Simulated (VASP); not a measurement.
# BaZrO3 (Pm-3m) in VASP: band structure with LDA

Aim: the band structure of BaZrO3 with LDA.

Everything below comes from runs of VASP 6.6.1. Logs are shortened: lines on timing, memory, paths and dates and some standing lists are left out, and cuts for length are marked.

### Step 1. The structure

Symmetry: Pm-3m, No. 221, cubic system. The conventional cell has a = 4.158 Å, b = 4.158 Å, c = 4.158 Å, α = 90.00°, β = 90.00°, γ = 90.00°. Ba (site symmetry m-3m) has 12 O at 2.94 Å as nearest neighbours. Zr (site symmetry m-3m) has 6 O at 2.08 Å as nearest neighbours. O (site symmetry 4/mmm) has 2 Zr at 2.08 Å as nearest neighbours.

The cell was built by a generator and needn't be a form met in nature.

### Step 2. Band structure, LDA

Input file POSCAR:

```
BaZrO3                                  
1.0
    4.1580371094     -0.0000000000      0.0000000000
   -0.0000000000      4.1580371094      0.0000000000
   -0.0000000000     -0.0000000000      4.1580371094
  Ba              Zr              O             
     1     1     3
Direct
     0.0000000000000000    0.0000000000000000    0.0000000000000000
     0.5000000000000000    0.5000000000000000    0.5000000000000000
     0.5000000000000000    0.5000000000000000    0.0000000000000000
     0.0000000000000000    0.5000000000000000    0.5000000000000000
     0.5000000000000000    0.0000000000000000    0.5000000000000000
```

Input file INCAR.step1:

```
ALGO = Normal
EDIFF = 1E-6
ENCUT = 520
ISIF = 2
ISMEAR = 0
KPAR = 2
LASPH = T
LCHARG = T
LMAXMIX = 4
LREAL = F
LWAVE = F
NBANDS = 28
NELM = 100
PREC = Accurate
SIGMA = 0.02
```

Input file KPOINTS.step1:

```
k-points
0
Gamma
  6 6 6
```

Input file INCAR.step2:

```
ALGO = Normal
EDIFF = 1E-6
ENCUT = 520
ICHARG = 11
ISIF = 2
ISMEAR = 0
KPAR = 2
LASPH = T
LCHARG = F
LMAXMIX = 4
LREAL = F
LWAVE = F
NBANDS = 28
NELM = 100
PREC = Accurate
SIGMA = 0.05
```

Input file KPOINTS.step2:

```
path GXMGRX,MR
15
line-mode
reciprocal
 0.0000000000  0.0000000000  0.0000000000  G
 0.0000000000  0.5000000000  0.0000000000  X

 0.0000000000  0.5000000000  0.0000000000  X
 0.5000000000  0.5000000000  0.0000000000  M

 0.5000000000  0.5000000000  0.0000000000  M
 0.0000000000  0.0000000000  0.0000000000  G

 0.0000000000  0.0000000000  0.0000000000  G
 0.5000000000  0.5000000000  0.5000000000  R

 0.5000000000  0.5000000000  0.5000000000  R
 0.0000000000  0.5000000000  0.0000000000  X

 0.5000000000  0.5000000000  0.0000000000  M
 0.5000000000  0.5000000000  0.5000000000  R
```

Potentials or basis: VASP PAW LDA potentials, release 64 (Ba_sv, Zr_sv, O).

Command:

```sh
> cat potpaw_LDA.64/Ba_sv/POTCAR potpaw_LDA.64/Zr_sv/POTCAR potpaw_LDA.64/O/POTCAR > POTCAR
> cp INCAR.step1 INCAR
> cp KPOINTS.step1 KPOINTS
> mpirun -np 2 vasp_std > vasp.out
> cp INCAR.step2 INCAR
> cp KPOINTS.step2 KPOINTS
> mpirun -np 2 vasp_std > vasp.out
```

OUTCAR:

```text
EDIFF = 1E-6
   ENCUT = 520
   ICHARG = 11
   ISIF = 2
   ISMEAR = 0
   LASPH = T
   LREAL = F
   NELM = 100
   PREC = Accurate

 ion  position               nearest neighbor table
   1  0.000  0.000  0.000-   3 2.94   4 2.94   5 2.94   4 2.94   5 2.94   3 2.94   4 2.94   4 2.94
                             3 2.94   5 2.94   5 2.94   3 2.94   2 3.60   2 3.60   2 3.60   2 3.60
   2  0.500  0.500  0.500-   3 2.08   4 2.08   5 2.08   3 2.08   5 2.08   4 2.08   1 3.60   1 3.60
                             1 3.60   1 3.60   1 3.60   1 3.60   1 3.60   1 3.60
   3  0.500  0.500  0.000-   2 2.08   2 2.08   1 2.94   1 2.94   1 2.94   1 2.94
   4  0.000  0.500  0.500-   2 2.08   2 2.08   1 2.94   1 2.94   1 2.94   1 2.94
   5  0.500  0.000  0.500-   2 2.08   2 2.08   1 2.94   1 2.94   1 2.94   1 2.94

  LATTYP: Found a simple cubic cell.
 ALAT       =     4.1580371094

  Lattice vectors:

 A1 = (   4.1580371094,   0.0000000000,   0.0000000000)
 A2 = (   0.0000000000,   4.1580371094,   0.0000000000)
 A3 = (   0.0000000000,   0.0000000000,   4.1580371094)

Analysis of symmetry for initial positions (statically):
=====================================================================
 Subroutine PRICEL returns:
 Original cell was already a primitive cell.

 Routine SETGRP: Setting up the symmetry group for a
 simple cubic supercell.

 Subroutine GETGRP returns: Found 48 space group operations
 (whereof 48 operations were pure point group operations)
 out of a pool of 48 trial point group operations.

The static configuration has the point symmetry O_h .

Analysis of symmetry for dynamics (positions and initial velocities):
=====================================================================
 Subroutine PRICEL returns:
 Original cell was already a primitive cell.

 Routine SETGRP: Setting up the symmetry group for a
 simple cubic supercell.

 Subroutine GETGRP returns: Found 48 space group operations
 (whereof 48 operations were pure point group operations)
 out of a pool of 48 trial point group operations.

The dynamic configuration has the point symmetry O_h .

 Subroutine INISYM returns: Found 48 space group operations
 (whereof 48 operations are pure point group operations),
 and found     1 'primitive' translations

----------------------------------------------------------------------------------------

                                     Primitive cell

  volume of cell :      71.8894

  direct lattice vectors                    reciprocal lattice vectors
     4.158037109  0.000000000  0.000000000     0.240498094  0.000000000  0.000000000
     0.000000000  4.158037109  0.000000000     0.000000000  0.240498094  0.000000000
     0.000000000  0.000000000  4.158037109     0.000000000  0.000000000  0.240498094

  length of vectors
     4.158037109  4.158037109  4.158037109     0.240498094  0.240498094  0.240498094

  position of ions in fractional coordinates (direct lattice)
     0.000000000  0.000000000  0.000000000
     0.500000000  0.500000000  0.500000000
     0.500000000  0.500000000  0.000000000
     0.000000000  0.500000000  0.500000000
     0.500000000  0.000000000  0.500000000

  ion indices of the primitive-cell ions
   primitive index   ion index
                 1           1
                 2           2
                 3           3
                 4           4
                 5           5

----------------------------------------------------------------------------------------

 KPOINTS: path GXMGRX,MR

Interpolating k-points between supplied coordinates.

 Line segments in fractional coordinates (reciprocal lattice):
    0.000000  0.000000  0.000000  ...  0.000000  0.500000  0.000000
    0.000000  0.500000  0.000000  ...  0.500000  0.500000  0.000000
    0.500000  0.500000  0.000000  ...  0.000000  0.000000  0.000000
    0.000000  0.000000  0.000000  ...  0.500000  0.500000  0.500000
    0.500000  0.500000  0.500000  ...  0.000000  0.500000  0.000000
    0.500000  0.500000  0.000000  ...  0.500000  0.500000  0.500000

 Generated    15 points on each line segment, for a total of     90 k-points:

 Following reciprocal coordinates:
            Coordinates               Weight
  0.000000  0.000000  0.000000      0.011111
  0.000000  0.035714  0.000000      0.011111
  0.000000  0.071429  0.000000      0.011111
  0.000000  0.107143  0.000000      0.011111
  0.000000  0.142857  0.000000      0.011111
  0.000000  0.178571  0.000000      0.011111
[... 16 lines left out ...]
  0.250000  0.500000  0.000000      0.011111
  0.285714  0.500000  0.000000      0.011111
 [... further k-points ...]
   k-points           NKPTS =     90   k-points in BZ     NKDIM =     90   number of bands    NBANDS=     28
   number of dos      NEDOS =    301   number of ions     NIONS =      5
   total plane-waves  NPLWV =  32768
   dimension x,y,z NGX =    32 NGY =   32 NGZ =   32
   dimension x,y,z NGXF=    64 NGYF=   64 NGZF=   64
   ions per type =               1   1   3
   NGX,Y,Z   is equivalent  to a cutoff of  12.79, 12.79, 12.79 a.u.
   NGXF,Y,Z  is equivalent  to a cutoff of  25.59, 25.59, 25.59 a.u.
 SYSTEM =  unknown system
   PREC   = accura    normal or accurate (medium, high low for compatibility)
   ISTART =      0    job   : 0-new  1-cont  2-samecut
   ICHARG =     11    charge: 1-file 2-atom 10-const
   ISPIN  =      1    spin polarized calculation?
   LNONCOLLINEAR =      F non collinear calculations
   LSORBIT =      F    spin-orbit coupling
   LASPH  =      T    aspherical Exc in radial PAW
   ENCUT  =  520.0 eV  38.22 Ry    6.18 a.u.   7.73  7.73  7.73*2*pi/ulx,y,z
   NELM   =    100;   NELMIN=  2; NELMDL=  0     # of ELM steps
   EDIFF  = 0.1E-05   stopping-criterion for ELM
   LREAL  =      F    real-space projection
   EDIFFG = 0.1E-04   stopping-criterion for IOM
   NSW    =      0    number of steps for IOM
   IBRION =     -1    ionic relax: 0-MD 1-quasi-New 2-CG
   NFREE  =      0    steps in history (QN), initial steepest desc. (CG)
   ISIF   =      2    stress and relaxation
   ISYM   =      2    0-nonsym 1-usesym 2-fastsym
   POTIM  = 0.5000    time-step for ionic-motion
   TEBEG  =    0.0;   TEEND  =   0.0 temperature during run
   PSTRESS=    0.0 pullay stress
   NELECT =      40.0000    total number of electrons
   NUPDOWN=      -1.0000    fix difference up-down
   EMIN   =  10.00;   EMAX   =-10.00  energy-range for DOS
   EFERMI =   0.00;   METHOD = LEGACY
   ISMEAR =     0;   SIGMA  =   0.05  broadening in eV -4-tet -1-fermi 0-gaus
   EFERMI_NEDOS =   21; number of points for ismear=-14 and -15
   IALGO  =     38    algorithm
   IMIX   =      4    mixing-type and parameters
     AMIX     =   0.40;   BMIX     =  1.00
     AMIX_MAG =   1.60;   BMIX_MAG =  1.00
  volume/ion in A,a.u.               =      14.38        97.03
  Fermi-wavevector in a.u.,A,eV,Ry     =   1.346500  2.544517 24.668222  1.813063
  Thomas-Fermi vector in A             =   2.474327
   LORBIT       =      0    0 simple, 1 ext, 2 COOP (PROOUT), +10 PAW based schemes
   GGA     = CA    functional components
   LHFCALC =     F    Hartree Fock is set to
   AEXX    =    0.0000 exact exchange contribution
   IVDW    =     0    specifies the selected vdW correction
   LEPSILON=     F    determine dielectric tensor
   LRPA    =     F    only Hartree local field effects (RPA)
 non-spin polarized calculation
 Gauss-broadening in eV      SIGMA  =   0.05
  energy-cutoff  :      520.00
  volume of cell :       71.89
 maximum number of plane-waves:      1956
 NGX is ok and might be reduce to    32

 number of electron      40.0000013 magnetization

 Free energy of the ion-electron system (eV)
  ---------------------------------------------------
  ext. energy  EPLUGINS =         0.00000000
  ---------------------------------------------------
  free energy    TOTEN  =       -44.46493441 eV

  energy without entropy =      -44.46493441  energy(sigma->0) =      -44.46493441

 E-fermi :   3.9000     XC(G=0): -11.3561

 val. band max:        3.6458554594   @ k =   0.5000   0.5000   0.5000
 cond. band min:       6.7630197418   @ k =   0.0000   0.0000   0.0000
 fundamental gap:      3.1171642825
 Fermi energy:         3.9000025618

 k-point     1 :       0.0000    0.0000    0.0000
  band No.  band energies     occupation
      1     -42.8684      2.00000
      2     -21.4190      2.00000
      3     -21.2414      2.00000
      4     -21.2414      2.00000
      5     -21.2414      2.00000
      6     -12.4520      2.00000
[... 20 lines left out ...]
     27      11.3981      0.00000
     28      11.3981      0.00000

 k-point     2 :       0.0000    0.0357    0.0000
  band No.  band energies     occupation
      1     -42.8684      2.00000
      2     -21.4234      2.00000
      3     -21.2413      2.00000
      4     -21.2413      2.00000
      5     -21.2397      2.00000
      6     -12.4500      2.00000
[... 20 lines left out ...]
     27      11.3982      0.00000
     28      11.4434      0.00000

 k-point     3 :       0.0000    0.0714    0.0000
  band No.  band energies     occupation
      1     -42.8682      2.00000
      2     -21.4360      2.00000
      3     -21.2410      2.00000
      4     -21.2410      2.00000
      5     -21.2351      2.00000
      6     -12.4468      2.00000
[... 20 lines left out ...]
     27      11.3986      0.00000
     28      11.5749      0.00000

 k-point     4 :       0.0000    0.1071    0.0000
  band No.  band energies     occupation
      1     -42.8680      2.00000
      2     -21.4555      2.00000
      3     -21.2405      2.00000
      4     -21.2405      2.00000
      5     -21.2284      2.00000
      6     -12.4482      2.00000
[... 578 lines left out ...]
     27      11.7417      0.00000
     28      12.3038      0.00000

 k-point    23 :       0.2500    0.5000    0.0000
  band No.  band energies     occupation
      1     -42.8625      2.00000
      2     -21.6284      2.00000
      3     -21.3773      2.00000
      4     -21.2292      2.00000
      5     -21.2128      2.00000
      6     -12.4239      2.00000
[... 20 lines left out ...]
     27      11.9625      0.00000
     28      12.4274      0.00000

 k-point    24 :       0.2857    0.5000    0.0000
  band No.  band energies     occupation
      1     -42.8620      2.00000
      2     -21.6079      2.00000
      3     -21.4081      2.00000
      4     -21.2290      2.00000
      5     -21.2284      2.00000
      6     -12.3901      2.00000
[... 20 lines left out ...]
     27      12.1895      0.00000
     28      12.5539      0.00000

 [... further k-points ...]

------------------------ aborting loop because EDIFF is reached ----------------------------------------

  FORCE on cell =-STRESS in cart. coord.  units (eV):
  Direction    XX          YY          ZZ          XY          YZ          ZX
  --------------------------------------------------------------------------------------
  -------------------------------------------------------------------------------------
  Total        6.0764327      6.0764327      6.0764327     -0.0000000     -0.0000000      0.0000000
  in kB      135.4235498    135.4235498    135.4235498     -0.0000000     -0.0000000      0.0000000
  external PRESSURE =     135.4235498 kB  Pullay stress =       0.0000000 kB

 VOLUME and BASIS-vectors are now :
 -----------------------------------------------------------------------------
  energy-cutoff  :      520.00
  volume of cell :       71.89
      direct lattice vectors                 reciprocal lattice vectors
     4.158037109  0.000000000  0.000000000     0.240498094  0.000000000  0.000000000
     0.000000000  4.158037109  0.000000000     0.000000000  0.240498094  0.000000000
     0.000000000  0.000000000  4.158037109     0.000000000  0.000000000  0.240498094

 POSITION                                       TOTAL-FORCE (eV/Angst)
 -----------------------------------------------------------------------------------
      0.00000      0.00000      0.00000         0.000000      0.000000      0.000000
      2.07902      2.07902      2.07902         0.000000      0.000000      0.000000
      2.07902      2.07902      0.00000         0.000000      0.000000      0.000000
      0.00000      2.07902      2.07902         0.000000      0.000000      0.000000
      2.07902      0.00000      2.07902         0.000000      0.000000      0.000000
 -----------------------------------------------------------------------------------
    total drift:                                0.000000     -0.000000     -0.000000

  FREE ENERGIE OF THE ION-ELECTRON SYSTEM (eV)
  ---------------------------------------------------
  free  energy   TOTEN  =       -44.4649344096 eV

  energy  without entropy=      -44.4649344096  energy(sigma->0) =      -44.46493441
```

Run time: 71 s. Hardware: 2 MPI ranks of AMD EPYC 7R13 (Zen 3), shared host; peak memory 0.25 GiB.

Results:

| Quantity | Value |
| --- | --- |
| Band gap on the k mesh | 3.12 eV, indirect (least direct gap 3.31 eV) |
| Band gap along the path | 3.12 eV, indirect (least direct gap 3.31 eV) |

Levels at the corners of the path, in eV from the valence-band top:
| point | band 16 | band 17 | band 18 | band 19 | band 20 | band 21 | band 22 | band 23 | band 24 | band 25 |
| --- | --- | --- | --- | --- | --- | --- | --- | --- | --- | --- |
| Γ | -1.04 | -1.04 | -0.19 | -0.19 | -0.19 | 3.12 | 3.12 | 3.12 | 4.54 | 4.54 |
| X | -1.80 | -1.80 | -1.80 | -0.41 | -0.41 | 3.59 | 5.81 | 5.81 | 6.42 | 6.70 |
| X | -1.80 | -1.80 | -1.80 | -0.41 | -0.41 | 3.59 | 5.81 | 5.81 | 6.42 | 6.70 |
| M | -2.54 | -0.93 | -0.93 | -0.72 | -0.08 | 5.78 | 5.78 | 6.53 | 6.62 | 7.82 |
| M | -2.54 | -0.93 | -0.93 | -0.72 | -0.08 | 5.78 | 5.78 | 6.53 | 6.62 | 7.82 |
| Γ | -1.04 | -1.04 | -0.19 | -0.19 | -0.19 | 3.12 | 3.12 | 3.12 | 4.54 | 4.54 |
| Γ | -1.04 | -1.04 | -0.19 | -0.19 | -0.19 | 3.12 | 3.12 | 3.12 | 4.54 | 4.54 |
| R | -2.57 | -2.57 | 0.00 | 0.00 | 0.00 | 6.00 | 6.00 | 6.00 | 7.18 | 7.18 |
| R | -2.57 | -2.57 | 0.00 | 0.00 | 0.00 | 6.00 | 6.00 | 6.00 | 7.18 | 7.18 |
| X | -1.80 | -1.80 | -1.80 | -0.41 | -0.41 | 3.59 | 5.81 | 5.81 | 6.42 | 6.70 |
| M | -2.54 | -0.93 | -0.93 | -0.72 | -0.08 | 5.78 | 5.78 | 6.53 | 6.62 | 7.82 |
| R | -2.57 | -2.57 | 0.00 | 0.00 | 0.00 | 6.00 | 6.00 | 6.00 | 7.18 | 7.18 |

Caveat: the log is that of the step along the path at fixed density, whose energy, stress, charges and moments have no meaning; spin-orbit coupling is left out, which moves the levels of the heavy elements. As with any semilocal functional, this LDA gap is likely too small.
